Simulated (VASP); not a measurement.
# CNH₅, intrinsic reaction coordinate: which settings are enough?

CNH₅, molecule in box, 7 atoms in the cell. PBE, intrinsic reaction coordinate; PAW potentials C, N, H (PBE set). VASP 6.6.1.

Wanted: irc energy at probe within 0.005 eV.

Path: methyl rotation in H3CNH2.

The series start from Speed IRC_VNORM0 (Å/fs): 0.01; Tolerance IRC_DELTA0 (Å): default; Electronic threshold EDIFF (eV): 1e-6; Rising steps before the stop: 8. Each series keeps the choices made before it, and each single choice may use up half of a tolerance. Times cover all steps of a run.

## Speed IRC_VNORM0 (Å/fs)

| Speed IRC_VNORM0 (Å/fs) | Irc energy at probe, largest deviation (eV) | Time (s) |
|---|---|---|
| 0.03 | 0.0010 | 831 |
| 0.01 | 0.0003 | 936 |
| 0.005 | 0.0001 | 920 |
| 0.002 (reference) | 0.0000 | 986 |

Chosen: 0.03, the loosest value from which every tighter one stays within half of the tolerance.

## Tolerance IRC_DELTA0 (Å)

| Tolerance IRC_DELTA0 (Å) | Irc energy at probe, largest deviation (eV) |
|---|---|
| 0.01 | 0.0001 |
| default | 0.0000 |
| 0.0005 (reference) | 0.0000 |

Chosen: 0.01.

## Electronic threshold EDIFF (eV)

| Electronic threshold EDIFF (eV) | Irc energy at probe, largest deviation (eV) | Time (s) |
|---|---|---|
| 0.0001 | 0.0002 | 544 |
| 1e-5 | 0.0000 | 579 |
| 1e-6 | 0.0000 | 631 |
| 1e-7 (reference) | 0.0000 | 639 |

Chosen: 0.0001.

## Rising steps before the stop

| Rising steps before the stop | Irc energy at probe, largest deviation (eV) |
|---|---|
| 8 | 0.0000 |
| 3 | 0.0000 |
| 20 | 0.0000 |

Chosen: 3.

## All choices together

| Input | Irc energy at probe, largest deviation (eV) | Time (s) |
|---|---|---|
| IRC_STOP = 1 and a coarse electronic threshold (naive) | 0.0003 | 738 |
| chosen settings | 0.0012 | 546 |
| reference settings throughout | 0.0000 | 1478 |

The tolerance is met.

Values of the reference run: Irc energy at probe: -0.02415, -0.00662, -0.00629, -0.02361 eV.

## The input

INCAR.step1:
```
SYSTEM = H5CN
PREC = Normal ; ENCUT = 400
EDIFF = 1E-7 ; ISMEAR = 0
SIGMA = 0.01 ; ISYM = 0
LREAL = .False. ; LASPH = .True.
NELM = 100 ; ALGO = Normal
LWAVE = .False. ; LCHARG = .False.
IBRION = 2 ; NSW = 100
ISIF = 2 ; EDIFFG = -0.005
POTIM = 0.5
```

INCAR.step2, as INCAR.step1 but for:
```
- IBRION = 2
- NSW = 100
- ISIF = 2
- EDIFFG = -0.005
- POTIM = 0.5
+ IBRION = 5
+ NFREE = 2
+ POTIM = 0.015
+ NSW = 1
```

INCAR.step3, as INCAR.step2 but for:
```
- EDIFF = 1E-7
- IBRION = 5
- NFREE = 2
- POTIM = 0.015
- NSW = 1
+ EDIFF = 1E-8
+ IBRION = 44
+ NSW = 600
+ EDIFFG = -0.005
```

INCAR.step4:
```
SYSTEM = H5CN
PREC = Normal ; ENCUT = 400
EDIFF = 1E-4 ; ISMEAR = 0
SIGMA = 0.01 ; ISYM = 0
LREAL = .False. ; LASPH = .True.
NELM = 100 ; ALGO = Normal
LWAVE = .False. ; LCHARG = .False.
IBRION = 40 ; IRC_DIRECTION = -1
IRC_STOP = 3 ; IRC_VNORM0 = 0.03
NSW = 900 ; ISIF = 2
IRC_DELTA0 = 0.01
```

INCAR.step5, as INCAR.step4 but for:
```
- IRC_DIRECTION = -1
+ IRC_DIRECTION = 1
```

KPOINTS:
```
k-points
0
Gamma
  1 1 1
```

POSCAR.step1:
```
H5CN
1.0
    9.0000000000      0.0000000000      0.0000000000
    0.0000000000      9.5000000000      0.0000000000
    0.0000000000      0.0000000000      9.0000000000
C N H
1 1 5
Direct
    0.4985939206      0.5701097368      0.5009582679
    0.4985939206      0.4160004737      0.5009582679
    0.3882082540      0.6197697368      0.5009582679
    0.4419364762      0.3802302632      0.5912216012
    0.4419364762      0.3802302632      0.4106949346
    0.5587080317      0.6071944737      0.5988104901
    0.5587080317      0.6071944737      0.4031060457
```

POSCAR.step2:
```
H5CN
1.0
    9.0000000000      0.0000000000      0.0000000000
    0.0000000000      9.5000000000      0.0000000000
    0.0000000000      0.0000000000      9.0000000000
C N H
1 1 5
Direct
    0.4992969603      0.5701097368      0.5021759683
    0.4992969603      0.4160004737      0.5021759683
    0.4441041270      0.6197697368      0.5977727599
    0.4426395159      0.3802302632      0.5924393017
    0.4426395159      0.3802302632      0.4119126350
    0.6140965261      0.6071944737      0.4990417321
    0.4446115056      0.6071944737      0.4011895099
```

POSCAR.step3:
```
H5CN
1.0
    9.0000000000      0.0000000000      0.0000000000
    0.0000000000      9.5000000000      0.0000000000
    0.0000000000      0.0000000000      9.0000000000
C N H
1 1 5
Direct
    0.4992969603      0.5701097368      0.5021759683
    0.4992969603      0.4160004737      0.5021759683
    0.4441041270      0.6197697368      0.5977727599
    0.4426395159      0.3802302632      0.5924393017
    0.4426395159      0.3802302632      0.4119126350
    0.6140965261      0.6071944737      0.4990417321
    0.4446115056      0.6071944737      0.4011895099

    0.0116931442     -0.0007686242      0.0129081232
   -0.0154756536      0.0014861376     -0.0429580357
   -0.3149638897      0.0599248266     -0.1994320640
    0.4466119505     -0.0387701113      0.2298131665
   -0.4717058966      0.0386117707      0.2284439259
    0.0268062581     -0.0174367553      0.3791212834
    0.3738574722     -0.0470281846     -0.1958125594
```

POSCAR.step4:
```
H5CN                                    
   1.00000000000000     
     9.0000000000000000    0.0000000000000000    0.0000000000000000
     0.0000000000000000    9.5000000000000000    0.0000000000000000
     0.0000000000000000    0.0000000000000000    9.0000000000000000
  C               N               H             
     1     1     5
Direct
     0.5000906189352013    0.5705387358669262    0.4998374737887961
     0.4971018771814214    0.4155304807459467    0.5028528329140269
     0.4443330588618990    0.6167000170207210    0.5971877091721495
     0.4422204220933714    0.3791308969760166    0.5942171944633086
     0.4428683799009112    0.3759202360890675    0.4125952917566285
     0.6154545129323408    0.6095600623392480    0.4992707788187002
     0.4446007280550349    0.6133500216826042    0.4006340928186488
 
  0.18191406E-01 -0.10825123E-02  0.15944693E-01
 -0.26837358E-01  0.23540517E-02 -0.45102140E-01
 -0.31301302E+00  0.59598340E-01 -0.19812791E+00
  0.45291894E+00 -0.38667261E-01  0.23127260E+00
 -0.47024026E+00  0.38300335E-01  0.22313075E+00
  0.23131565E-01 -0.17564418E-01  0.37787092E+00
  0.37197907E+00 -0.46870924E-01 -0.19793102E+00
```

Commands (each step's output is kept before the next begins):
```
cat potpaw_PBE.64/C/POTCAR potpaw_PBE.64/N/POTCAR potpaw_PBE.64/H/POTCAR > POTCAR
cp INCAR.step1 INCAR
cp POSCAR.step1 POSCAR
mpirun -np 4 vasp_gam > vasp.out
cp INCAR.step2 INCAR
cp POSCAR.step2 POSCAR
mpirun -np 4 vasp_gam > vasp.out
# the block under the positions in POSCAR is the starting axis: the most unstable mode of the Hessian, divided by the root of the mass
cp INCAR.step3 INCAR
cp POSCAR.step3 POSCAR
mpirun -np 4 vasp_gam > vasp.out
# POSCAR is the CONTCAR of the converged dimer run, with its unstable direction
cp INCAR.step4 INCAR
cp POSCAR.step4 POSCAR
mpirun -np 4 vasp_gam > vasp.out
# POSCAR is the CONTCAR of the converged dimer run, with its unstable direction
cp INCAR.step5 INCAR
mpirun -np 4 vasp_gam > vasp.out
```

The naive input happens to agree within the tolerance here, in 738 s.

The chosen input took VASP 6.6.1 546 s on 4 cores (Intel Xeon 6975P-C (Granite Rapids)), a shared host.
